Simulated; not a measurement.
# Formation energy and levels of the substitutional impurity C_N in AlN (P6_3mc)

Wanted: the transition levels of a substitutional impurity in AlN (P6_3mc), from a cell of 72 host atoms with 1 N taken out and 1 C put in.

Main program and level: unnamed code; place-levels on r2SCAN runs: charge-transition levels and formation energies with image-charge correction and potential alignment at the atomic sites; PAW set soft_1.

## Step 1: Set-up

The cell holds 72 atoms: 36 Al, 35 N and 1 C. Cell: a = 9.320 Å, b = 9.320 Å, c = 9.956 Å, α = 90.0°, β = 90.0°, γ = 120.0°. It derives from AlN (space group P6_3mc). Nearest the centre at fractional (0.556, 0.444, 0.440): C35 at 0.00 Å, Al26 at 1.89 Å, Al58 at 1.89 Å, Al34 at 1.89 Å, Al33 at 1.90 Å, N28 at 3.07 Å, N32 at 3.07 Å, N60 at 3.07 Å.

As a file:

```xyz
72
Lattice="9.3196 0.0000 0.0000 -4.6598 8.0710 0.0000 0.0000 0.0000 9.9565" Properties=species:S:1:pos:R:3 pbc="T T T"
Al    1.5533    0.8968    2.4852
Al    0.0000    1.7936    4.9743
N     1.5533    0.8968    4.3848
N     0.0000    1.7936    1.8957
Al    1.5533    0.8968    7.4634
Al    0.0000    1.7936    9.9525
N     1.5533    0.8968    9.3631
N     0.0000    1.7936    6.8739
Al    0.0000    3.5871    2.4852
Al   -1.5533    4.4839    4.9743
N     0.0000    3.5871    4.3848
N    -1.5533    4.4839    1.8957
Al    0.0000    3.5871    7.4634
Al   -1.5533    4.4839    9.9525
N     0.0000    3.5871    9.3631
N    -1.5533    4.4839    6.8739
Al   -1.5533    6.2774    2.4852
Al   -3.1065    7.1742    4.9743
N    -1.5533    6.2774    4.3848
N    -3.1065    7.1742    1.8957
Al   -1.5533    6.2774    7.4634
Al   -3.1065    7.1742    9.9525
N    -1.5533    6.2774    9.3631
N    -3.1065    7.1742    6.8739
Al    4.6598    0.8968    2.4852
Al    3.1065    1.7936    4.9743
N     4.6598    0.8968    4.3848
N     3.1065    1.7936    1.8957
Al    4.6598    0.8968    7.4634
Al    3.1065    1.7936    9.9525
N     4.6598    0.8968    9.3631
N     3.1065    1.7936    6.8739
Al    3.1065    3.5871    2.4852
Al    1.5533    4.4839    4.9743
C     3.1065    3.5871    4.3848
N     1.5533    4.4839    1.8957
Al    3.1065    3.5871    7.4634
Al    1.5533    4.4839    9.9525
N     3.1065    3.5871    9.3631
N     1.5533    4.4839    6.8739
Al    1.5533    6.2774    2.4852
Al    0.0000    7.1742    4.9743
N     1.5533    6.2774    4.3848
N     0.0000    7.1742    1.8957
Al    1.5533    6.2774    7.4634
Al    0.0000    7.1742    9.9525
N     1.5533    6.2774    9.3631
N     0.0000    7.1742    6.8739
Al    7.7663    0.8968    2.4852
Al    6.2130    1.7936    4.9743
N     7.7663    0.8968    4.3848
N     6.2130    1.7936    1.8957
Al    7.7663    0.8968    7.4634
Al    6.2130    1.7936    9.9525
N     7.7663    0.8968    9.3631
N     6.2130    1.7936    6.8739
Al    6.2130    3.5871    2.4852
Al    4.6598    4.4839    4.9743
N     6.2130    3.5871    4.3848
N     4.6598    4.4839    1.8957
Al    6.2130    3.5871    7.4634
Al    4.6598    4.4839    9.9525
N     6.2130    3.5871    9.3631
N     4.6598    4.4839    6.8739
Al    4.6598    6.2774    2.4852
Al    3.1065    7.1742    4.9743
N     4.6598    6.2774    4.3848
N     3.1065    7.1742    1.8957
Al    4.6598    6.2774    7.4634
Al    3.1065    7.1742    9.9525
N     4.6598    6.2774    9.3631
N     3.1065    7.1742    6.8739
```

Screening for the image-charge correction: ε∞ = (4.49, 4.49, 4.72), ε0 = (8.15, 8.15, 9.65), computed on the host (DFPT, PBEsol, on the r2SCAN cell), and a cell off the functional's own equilibrium shifts the ionic part.

The cell's shortest repeat is 9.3 Å.

## Step 2: Charge states

Levels follow from differences of total energies between charge states, each relaxed by itself.

Random displacements of about 0.05 Å break the site symmetry at the start, so that the relaxation can reach a distorted minimum if there is one. Forces are taken at one point at (¼, ¼, ¼). The cell holds 1 electron more than the neutral one, with a uniform background that keeps it neutral on the whole.

The sampling was tested on the host first: at the k-points planned (1x1x1 shifted 0.25 0.25 0.25) its energy lies -0.014 eV an atom from the dense-mesh value, under the bound of 0.02 eV set for this test; that bounds the host's error, not the defect's.

One of the inputs; charge, spin and start change from state to state.

qm1.relax/input.yaml reads:

```yaml
crystal:
  lattice:
    - [9.31956554, 9.0e-08, 0.0]
    - [-4.65978284, 8.07098046, 0.0]
    - [0.0, 0.0, 9.95647772]
  atoms:
    - { symbol: Al, position: [0.22222222, 0.11111111, 0.24960167] }
    - { symbol: Al, position: [0.11111111, 0.22222222, 0.49960167] }
    - { symbol: "N", position: [0.22222222, 0.11111111, 0.44039833] }
    - { symbol: "N", position: [0.11111111, 0.22222222, 0.19039833] }
    - { symbol: Al, position: [0.22222222, 0.11111111, 0.74960167] }
    - { symbol: Al, position: [0.11111111, 0.22222222, 0.99960167] }
    - { symbol: "N", position: [0.22222222, 0.11111111, 0.94039833] }
    - { symbol: "N", position: [0.11111111, 0.22222222, 0.69039833] }
    - { symbol: Al, position: [0.22222222, 0.44444444, 0.24960167] }
    - { symbol: Al, position: [0.11111111, 0.55555556, 0.49960167] }
    - { symbol: "N", position: [0.22222222, 0.44444444, 0.44039833] }
    - { symbol: "N", position: [0.11111111, 0.55555556, 0.19039833] }
    - { symbol: Al, position: [0.22222222, 0.44444444, 0.74960167] }
    - { symbol: Al, position: [0.11111111, 0.55555556, 0.99960167] }
    - { symbol: "N", position: [0.22222222, 0.44444444, 0.94039833] }
    - { symbol: "N", position: [0.11111111, 0.55555556, 0.69039833] }
    - { symbol: Al, position: [0.22222222, 0.77777778, 0.24960167] }
    - { symbol: Al, position: [0.11111111, 0.88888889, 0.49960167] }
    - { symbol: "N", position: [0.22222222, 0.77777778, 0.44039833] }
    - { symbol: "N", position: [0.11111111, 0.88888889, 0.19039833] }
    - { symbol: Al, position: [0.22222222, 0.77777778, 0.74960167] }
    - { symbol: Al, position: [0.11111111, 0.88888889, 0.99960167] }
    - { symbol: "N", position: [0.22222222, 0.77777778, 0.94039833] }
    - { symbol: "N", position: [0.11111111, 0.88888889, 0.69039833] }
    - { symbol: Al, position: [0.55555556, 0.11111111, 0.24960167] }
    - { symbol: Al, position: [0.44444444, 0.22222222, 0.49960167] }
    - { symbol: "N", position: [0.55555556, 0.11111111, 0.44039833] }
    - { symbol: "N", position: [0.44444444, 0.22222222, 0.19039833] }
    - { symbol: Al, position: [0.55555556, 0.11111111, 0.74960167] }
    - { symbol: Al, position: [0.44444444, 0.22222222, 0.99960167] }
    - { symbol: "N", position: [0.55555556, 0.11111111, 0.94039833] }
    - { symbol: "N", position: [0.44444444, 0.22222222, 0.69039833] }
    - { symbol: Al, position: [0.55555556, 0.44444444, 0.24960167] }
    - { symbol: Al, position: [0.44444444, 0.55555556, 0.49960167] }
    - { symbol: C, position: [0.55555556, 0.44444444, 0.44039833] }
    - { symbol: "N", position: [0.44444444, 0.55555556, 0.19039833] }
    - { symbol: Al, position: [0.55555556, 0.44444444, 0.74960167] }
    - { symbol: Al, position: [0.44444444, 0.55555556, 0.99960167] }
    - { symbol: "N", position: [0.55555556, 0.44444444, 0.94039833] }
    - { symbol: "N", position: [0.44444444, 0.55555556, 0.69039833] }
    - { symbol: Al, position: [0.55555556, 0.77777778, 0.24960167] }
    - { symbol: Al, position: [0.44444444, 0.88888889, 0.49960167] }
    - { symbol: "N", position: [0.55555556, 0.77777778, 0.44039833] }
    - { symbol: "N", position: [0.44444444, 0.88888889, 0.19039833] }
    - { symbol: Al, position: [0.55555556, 0.77777778, 0.74960167] }
    - { symbol: Al, position: [0.44444444, 0.88888889, 0.99960167] }
    - { symbol: "N", position: [0.55555556, 0.77777778, 0.94039833] }
    - { symbol: "N", position: [0.44444444, 0.88888889, 0.69039833] }
    - { symbol: Al, position: [0.88888889, 0.11111111, 0.24960167] }
    - { symbol: Al, position: [0.77777778, 0.22222222, 0.49960167] }
    - { symbol: "N", position: [0.88888889, 0.11111111, 0.44039833] }
    - { symbol: "N", position: [0.77777778, 0.22222222, 0.19039833] }
    - { symbol: Al, position: [0.88888889, 0.11111111, 0.74960167] }
    - { symbol: Al, position: [0.77777778, 0.22222222, 0.99960167] }
    - { symbol: "N", position: [0.88888889, 0.11111111, 0.94039833] }
    - { symbol: "N", position: [0.77777778, 0.22222222, 0.69039833] }
    - { symbol: Al, position: [0.88888889, 0.44444444, 0.24960167] }
    - { symbol: Al, position: [0.77777778, 0.55555556, 0.49960167] }
    - { symbol: "N", position: [0.88888889, 0.44444444, 0.44039833] }
    - { symbol: "N", position: [0.77777778, 0.55555556, 0.19039833] }
    - { symbol: Al, position: [0.88888889, 0.44444444, 0.74960167] }
    - { symbol: Al, position: [0.77777778, 0.55555556, 0.99960167] }
    - { symbol: "N", position: [0.88888889, 0.44444444, 0.94039833] }
    - { symbol: "N", position: [0.77777778, 0.55555556, 0.69039833] }
    - { symbol: Al, position: [0.88888889, 0.77777778, 0.24960167] }
    - { symbol: Al, position: [0.77777778, 0.88888889, 0.49960167] }
    - { symbol: "N", position: [0.88888889, 0.77777778, 0.44039833] }
    - { symbol: "N", position: [0.77777778, 0.88888889, 0.19039833] }
    - { symbol: Al, position: [0.88888889, 0.77777778, 0.74960167] }
    - { symbol: Al, position: [0.77777778, 0.88888889, 0.99960167] }
    - { symbol: "N", position: [0.88888889, 0.77777778, 0.94039833] }
    - { symbol: "N", position: [0.77777778, 0.88888889, 0.69039833] }
  host:
    repeats: [3, 3, 2]
    atoms:
      - { symbol: Al, position: [0.66666667, 0.33333333, 0.49920333] }
      - { symbol: Al, position: [0.33333333, 0.66666667, 0.99920333] }
      - { symbol: "N", position: [0.66666667, 0.33333333, 0.88079667] }
      - { symbol: "N", position: [0.33333333, 0.66666667, 0.38079667] }
total_charge: -1
basis:
  ecutwfc: 500
  xc_grid: 2
hamiltonian:
  xc: r2scan
  pseudopotentials: { kind: paw, paw: { folder: soft_1 } }
kpoints:
  mp_grid: { grid: [1, 1, 1], shift: [0.25, 0.25, 0.25] }
scf:
  occupations: { method: fixed }
  max_iter: 80
output:
  forces: true
  charged_corrections:
    epsilon: [4.49, 4.49, 4.72]
    static_epsilon: [8.15, 8.15, 9.65]
    defect_position: [0.555556, 0.444444, 0.440398]
relax:
  f_tol: 0.02
  max_steps: 80
  random_displacement: { amplitude: 0.05, seed: 5746 }
checkpoint:
  write: "../qm1.relax.run"
  compress: false
  write_wavefunctions: true
  write_every: 100000
```

The run is started by

```console
dft run input.yaml --threads 4 --pin off --max-ram 7536MiB --backend cpu --events-out ev --progress --plain --runs-dir out
```

Defect states can disperse in a cell of this size, so the energy is taken again at a 2×2×2 shifted mesh, on the relaxed structure.

The run of this state that the levels use, under r2SCAN:

qm1.point/input.yaml reads:

```yaml
crystal:
  checkpoint: "../qm1.relax.run"
  host: checkpoint
total_charge: -1
basis:
  ecutwfc: 500
  xc_grid: 2
hamiltonian:
  xc: r2scan
  pseudopotentials: { kind: paw, paw: { folder: soft_1 } }
kpoints:
  mp_grid: { grid: [2, 2, 2], shift: [0.5, 0.5, 0.5] }
scf:
  occupations: { method: fermi_dirac, width: 0.01 }
  max_iter: 80
output:
  forces: true
  eigenvalues: true
  charged_corrections:
    epsilon: [4.49, 4.49, 4.72]
    static_epsilon: [8.15, 8.15, 9.65]
    defect_position: [0.555556, 0.444444, 0.440398]
  eigenstates: { localisation: true }
  populations: true
  band_densities: [{ bands: [v1, v1] }, { bands: [c1, c1] }]
  write_density: true
  write_potential: true
  volumetric_format: npy
  elf: true
checkpoint:
  read: "../qm1.relax.run"
  write: "../qm1.point.run"
  compress: false
  write_wavefunctions: false
  write_every: 100000
```

Relaxations under r2SCAN at one point at (¼, ¼, ¼); times on 4 threads of AMD EPYC 7R13 (Zen 3), shared host:

```tsv
charge	moment (μB)	occupations	outcome	steps	largest displacement against the far atoms (Å)	time
−1	0	fixed	converged	7	0.07	66 s
0	1	fixed	converged	6	0.09	2.1 min
+1	0	fixed	converged	10	0.22	1.7 min
+1	2	fixed	converged	7	0.16	2.5 min
```

Single points under r2SCAN at a 2×2×2 shifted mesh; times on 4 threads of AMD EPYC 7R13 (Zen 3), shared host:

```tsv
charge	moment (μB)	occupations	outcome	time
−1	0	fermi-dirac	converged	50 s
0	1	fermi-dirac	converged	2.2 min
+1	0	fermi-dirac	converged	54 s
+1	2	fermi-dirac	converged	2.2 min
```

Distances (Å) from C35 to the nearest atoms after relaxation with r2SCAN:

```tsv
charge	moment (μB)	1.	2.	3.	4.	5.	6.
−1	0	Al 1.88	Al 1.88	Al 1.88	Al 1.90	Al 2.99	N 3.09
0	1	Al 1.92	Al 1.94	Al 1.94	Al 2.00	Al 3.00	N 3.03
+1	0	Al 1.93	Al 1.94	Al 1.94	Al 2.32	Al 2.87	N 2.91
+1	2	Al 1.97	Al 1.98	Al 2.06	Al 2.10	Al 3.03	N 3.03
```

## Step 3: place-levels, r2SCAN

A charged cell interacts with its images and the background, and its potential has another zero than the host's. place-levels removes the first by a point-charge model, screened by the static dielectric constant since the ions have relaxed around the charge, and the second by comparing potentials at atoms far from the defect.

The host is a run of the defect-free crystal in the same cutoffs, grids and k-points, so that basis and sampling errors cancel in part in the differences. The host is run in a cell of 8 atoms on a matching mesh. Its band edges are searched through the zone by a band path, so the gap is smaller than, or equal to, that on the mesh. Chemical potentials are energies per atom of N (N2 molecule) and C (diamond), run with the same functional and cutoff. Carbon is taken as diamond, which semilocal functionals can put about 0.1 eV an atom over graphite.

levels.point.yaml reads:

```yaml
host:
  run: host.point.run
states: [qm1.point.run, q0_M1.point.run, qp1.point.run, qp1_M2.point.run]
geometry_from:
  qm1.point.run: qm1.relax.run
  q0_M1.point.run: q0_M1.relax.run
  qp1.point.run: qp1.relax.run
  qp1_M2.point.run: qp1_M2.relax.run
  host.point.run: host.relax.run
chemical_potentials:
  "N":
    energy: -384.814403
    dataset: "<sha256 of the dataset>"
  C:
    energy: -251.553391
    dataset: "<sha256 of the dataset>"
epsilon: [4.49, 4.49, 4.72]
static_epsilon: [8.15, 8.15, 9.65]
vertical:
  - { from: qm1.point.run, to: qm1.point_neutral.run }
  - { from: qp1.point.run, to: qp1.point_neutral.run }
  - { from: qp1_M2.point.run, to: qp1_M2.point_neutral.run }
```

The run is started by

```console
dft place-levels levels.point.yaml -- --threads 4 --pin off --max-ram 7536MiB
```

Numbers of over 12 decimals in the logs are rounded to 6 here.

Output:

```text
[... repeated set-up lines and file paths are left out, and long positions are rounded to six places ...]
(+1/0) 0.212 eV above the valence edge, 4.666 eV under the conduction edge
(0/-1) 1.214 eV above the valence edge, 3.664 eV under the conduction edge
formation energy of charge +1: +4.820 eV with the Fermi level at the valence edge
formation energy of charge 0: +5.032 eV with the Fermi level at the valence edge
formation energy of charge -1: +6.245 eV with the Fermi level at the valence edge
vertical -1 to 0: no energy, since no alignment is typed
  the change from vertical[0].from (qm1.point.run) to vertical[0].to (qm1.point_neutral.run): by its potential at epsilon [4.49, 4.49, 4.72] it stands at 0.544 0.455 0.449, with an rms radius of about 2.2 Å (0.7 0.7 1.9 Å across the planes of the cell's [...]
vertical +1 to 0: no energy, since no alignment is typed
  the change from vertical[1].from (qp1.point.run) to vertical[1].to (qp1.point_neutral.run): by its spins about the atoms it stands at 0.549 0.451 0.452, with an rms radius of about 2.4 Å (1.1 1.1 1.8 Å across the planes of the cell's vectors); [...]
vertical +1 to 0: no energy, since no alignment is typed
  the change from vertical[2].from (qp1_M2.point.run) to vertical[2].to (qp1_M2.point_neutral.run): by its potential at epsilon [4.49, 4.49, 4.72] it stands at 0.539 0.460 0.451, with an rms radius of about 1.3 Å (0.8 0.9 0.6 Å across the planes of the cell's [...]
  edges by r2scan, gap 4.878 eV; the host is sampled to repeats of 18.64 Å
  the defect's cells are sampled to repeats of 18.64 Å, like sampling
  charge +1: -33294.3495 eV with its correction of +0.238 eV, at epsilon [8.15, 8.15, 9.65], aligned at sites: -0.0247 eV, mean over 33 atomic sites at or beyond 4.66 Å from the host's site at [0.5554, 0.4446, 0.4403] by the defect at [0.5556, 0.4444, [...]
  charge 0: +0.000 eV for its dipole among its images, +0.000 omitted
  charge -1: -33279.0874 eV with its correction of +0.258 eV, at epsilon [8.15, 8.15, 9.65], aligned at sites: +0.0050 eV, mean over 33 atomic sites at or beyond 4.66 Å from the host's site at [0.5554, 0.4446, 0.4403] by the defect at [0.5556, 0.4444, [...]
  charge +1: states[2] (qp1.point.run) stands 0.445 eV higher, with a moment of 0.00 μB against 2.00
  of states[3] (qp1_M2.point.run): stability_check_not_made
  of states[1] (q0_M1.point.run): stability_check_not_made
  of states[0] (qm1.point.run): it parts from the run at its places by a charge that spreads by about 1.9 Å along one vector (1.7 Å or more is wide), by its potential at epsilon [4.49, 4.49, 4.72], taken for that of held ions (one typed too small widens it), [...]
  of states[2] (qp1.point.run): it parts from the run at its places by a charge that spreads by about 1.8 Å along one vector (1.7 Å or more is wide), by the spins about the atoms, where the cell does not tell a trapped carrier from a band state. [...]
  of vertical[0].from (qm1.point.run): it parts from the run at its places by a charge that spreads by about 1.9 Å along one vector (1.7 Å or more is wide), by its potential at epsilon [4.49, 4.49, 4.72], taken for that of held ions (one typed too small [...]
  of vertical[0].to (qm1.point_neutral.run): stability_check_not_made
  of vertical[1].from (qp1.point.run): it parts from the run at its places by a charge that spreads by about 1.8 Å along one vector (1.7 Å or more is wide), by the spins about the atoms, where the cell does not tell a trapped carrier from a band state. [...]
  of vertical[1].to (qp1.point_neutral.run): stability_check_not_made
  of vertical[2].from (qp1_M2.point.run): stability_check_not_made
  of vertical[2].to (qp1_M2.point_neutral.run): it set out from the moments of a save, which an earlier run chose (saved_moments_taken); stability_check_not_made
```

The job ended after 0.59 s (4 threads of AMD EPYC 7R13 (Zen 3), shared host).

(Part 1 of 2 ends here.)

[Logs are printed without paths, hosts, clocks, repeated set-up lines and the standing remarks that a program may print on its own settings, such as how far it seeks lower states.]

[Hosts, paths, dates, database ids (printed as entryN), source tags and the programs' standing remarks are cut or masked in the printed files.]

[Where a table of states has a column of steps, it counts the stored structures, which are thinned; the runs took as many ionic steps or more.]

[A defect's name tells the site on which it was built; relaxed atoms can leave that site.]

[For some hosts the program warned that the k-mesh of the response run may be too coarse for force constants and the static dielectric constant; such warnings are not shown here.]
